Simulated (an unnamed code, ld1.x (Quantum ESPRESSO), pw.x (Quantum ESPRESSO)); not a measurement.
From atom to crystal: PAW potential for cobalt

cobalt (Co), PAW, made with ld1.x (Quantum ESPRESSO) 7.5 (PBE, scalar-relativistic). Core [Ar], reference 3d7 4s2 4p0. Waves: 4s (bound): rcut 2.20, rcutus 2.95 bohr; 4s channel at 1.05 Ry: rcut 2.20, rcutus 2.95 bohr; 4p (bound, empty): rcut 3.35, rcutus 3.60 bohr; 4p channel at 1.15 Ry: rcut 3.35, rcutus 3.60 bohr; 3d (bound): rcut 1.15, rcutus 1.60 bohr; 3d channel at -0.15 Ry: rcut 1.15, rcutus 1.60 bohr. Local part: all-electron potential smoothed inside 2.75 bohr (lloc = -2). Core correction: Bessel-smoothed model core inside 0.90 bohr. Augmentation charge: PSQ, radius 1.20 bohr.

Crystal test: fcc Co in pw.x 7.5, no spin, 16³ k-points, Fermi–Dirac smearing 0.01 Ry, cutoffs 85/680 Ry. The reference is all-electron LAPW (unnamed code) with the same functional, mesh and smearing; V0 and B0 come from Birch–Murnaghan fits to the pressures at five volumes. Errors are pseudo minus all-electron; Δ is the rms difference of the E(V) curves that follow from these fits, minima aligned, over ±6 % about the mean V0. Mesh and smearing are coarse, so the numbers serve the comparison and aren't converged zero-temperature values; the lattice is a test structure that the element need not adopt. Spin polarisation and strong correlation are left out, which matters for this element.

```tsv
V (Å³/atom)	P all-electron (GPa)	P pseudo (GPa)
9.863	13.76	22.33
10.122	6.11	15.16
10.382	-0.50	8.59
10.642	-6.23	2.63
10.901	-11.17	-2.72
```

All-electron: a0 = 3.461 Å (V0 = 10.36 Å³/atom), B0 = 248.3 GPa.

Pseudopotential: mean pressure error (GPa): +8.81; a0 (Å): 3.505; a0 error (%): +1.29; B0 error (%): -9.8; Δ (meV/atom): 20.3. The largest radius (3.60 bohr) exceeds half the bond length (2.31 bohr), so the spheres overlap, which is one possible source of error among others. This is a poor potential for the solid. Atomic configuration tests: 2 of 7 tests not solved or not reliable.

Problem. At the middle volume, how do free energy and pressure move when the wave cutoff is lowered (ecutrho held at 680 Ry)?

Solution.

```tsv
cutoff (Ry)	shift of F (meV/atom)	shift of P (GPa)
38	+138.6	-14.82
51	+55.6	-1.40
68	+2.9	-0.41
```

The run at the middle volume (145 k-points, 7 iterations) took about 24 s on one core of a shared host (Neoverse-V1, 64 threads, 495 GiB, load 38).
